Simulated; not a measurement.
A free-standing 2H monolayer of WTe2, relaxed with r2SCAN. In-plane lattice: a = 3.560 Å, b = 3.560 Å, γ = 120.0°; thickness between the outer nuclei 3.59 Å. W is surrounded by 6 Te at 2.73 Å; Te is surrounded by 3 W at 2.73 Å.

The axes x, y and z are those of this cell:
```xyz
3
Lattice="3.5604 0.0000 0.0000 -1.7802 3.0834 0.0000 0.0000 0.0000 31.6987" Properties=species:S:1:pos:R:3 pbc="T T F"
W     0.0000    2.0556    9.0000
Te    1.7802    1.0278   10.7926
Te    1.7802    1.0278    7.2074
```
Two periodic directions, a and b.

Unstrained: PBE gives a direct gap of 1.020 eV at K. r2SCAN gives a direct gap of 1.113 eV at K. With HSE06 the gap is 1.417 eV and direct, at K. Meshes: PBE 12×12×1, r2SCAN 12×12×1, HSE06 6×6×1. Strains are changes of length per length, and xy shears are angles. After each strain the atoms were relaxed again with r2SCAN within the symmetry that the strain leaves, so tilts or polar shifts that break it weren't tested; points keep the names that they have in the unstrained zone. No spin polarisation and no zero-point or thermal motion.

Task: Apply in-plane biaxial -2.0 %. How far does the gap move, against the unstrained cell?

Result: PBE: the gap goes from 1.020 to 1.246 eV (+0.226 eV). r2SCAN: the gap goes from 1.113 to 1.351 eV (+0.238 eV). HSE06: the gap goes from 1.417 to 1.687 eV (+0.270 eV). The r2SCAN energy rises by 10.6 meV an atom.

Task: Estimate what in-plane biaxial -1.0 % does to the gap.

Result: PBE: the gap goes from 1.020 to 1.127 eV (+0.107 eV). r2SCAN: the gap goes from 1.113 to 1.226 eV (+0.113 eV). HSE06: the gap goes from 1.417 to 1.546 eV (+0.129 eV). The r2SCAN energy rises by 2.6 meV an atom.

Task: Estimate what xy shear, engineering strain (angle) +0.5 % does to the gap.

Result: PBE: the gap goes from 1.020 to 1.020 eV (0.000 eV); the edges move from K to (1/3, 0.331, 0). r2SCAN: the gap goes from 1.113 to 1.113 eV (0.000 eV). The r2SCAN energy rises by 0.1 meV an atom.

Task: Apply uniaxial -4.0 % along y, other directions held. How far does the gap move, against the unstrained cell?

Result: PBE: the gap goes from 1.020 to 1.226 eV (+0.206 eV); least and direct gap lie within 0.04 eV, so its kind isn't settled. r2SCAN: the gap goes from 1.113 to 1.331 eV (+0.218 eV); least and direct gap lie within 0.04 eV, so its kind isn't settled. HSE06: the gap goes from 1.417 to 1.669 eV (+0.252 eV); least and direct gap lie within 0.04 eV, so its kind isn't settled. The r2SCAN energy rises by 18.9 meV an atom.

Spin-orbit coupling is left out, which matters wherever the heavy atoms make up the band edges.

The meshes of the hybrids are coarse, so their gaps aren't converged to the digits shown.

For some runs the program warns that the potential is rough where the density is thin, which bears on empty states near the vacuum.

Wall time of the runs with 3 atoms in the input: PBE single point (5 runs), 5.4 to 19 s each; r2SCAN single point (5 runs), 13 to 44 s each; HSE06 single point (4 runs), 1.8 to 5.8 min each. They ran on 4 threads of Intel Xeon Platinum 8259CL (Skylake/Cascade Lake). Launch command: `dft run input.yaml --threads 4 --pin off --max-ram 5529MiB --backend cpu --events-out ev --progress --plain --runs-dir out`. The times give a sense of scale, and aren't a controlled comparison. The hosts were shared, so the times are rough. The program was a development build.
